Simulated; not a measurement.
# Notes on MgPd3

```xyz
8
Lattice="0.0000 3.9934 0.0000 3.9934 0.0000 0.0000 1.9967 1.9967 -7.9073" Properties=species:S:1:pos:R:3 pbc="T T T"
Pd    1.9967    3.9934   -3.9536
Pd    3.9934    1.9967   -3.9536
Pd    0.0000    1.9967    0.0000
Pd    1.9967    0.0000    0.0000
Pd    1.9967    1.9967   -1.9847
Pd    3.9934    3.9934   -5.9226
Mg    1.9967    1.9967   -5.9360
Mg    3.9934    3.9934   -1.9713
```

The numbers come from plane-wave PAW DFT: r2SCAN, no spin polarisation, 500 eV, 9×9×9 Γ-centred k points, fermi-dirac occupations (width 0.1 eV). Nothing was relaxed.

**Formation energy.** -0.46 eV an atom against the elements' usual phases (free molecules for gases, crystals otherwise, with no correction for O₂ or N₂), so it is bound against them; other compounds may still compete. Relaxing would lower it.
**Stress.** The pressure is -4.8 GPa (compression positive), so with the atoms held at these fractions the cell would first shrink.
**Forces.** The largest is on Mg7 (and as large on other atoms): 0.08 eV/Å, components (0.00, 0.00, -0.08). It makes 45° with the line to a nearest neighbour, Pd3 at 2.81 Å, pointing towards it.
**Electronic structure.** It is a metal, with about 6.7 states/eV a cell as the mean within 0.25 eV of the Fermi level, mostly Pd d (82 %).

Origin: a known structure type with other elements, at an estimated volume, so it need not be a known compound.

Cost: the run behind this (8 atoms in its input) took 58 s (wall time) on one thread (processor not recorded). The program was a development build.
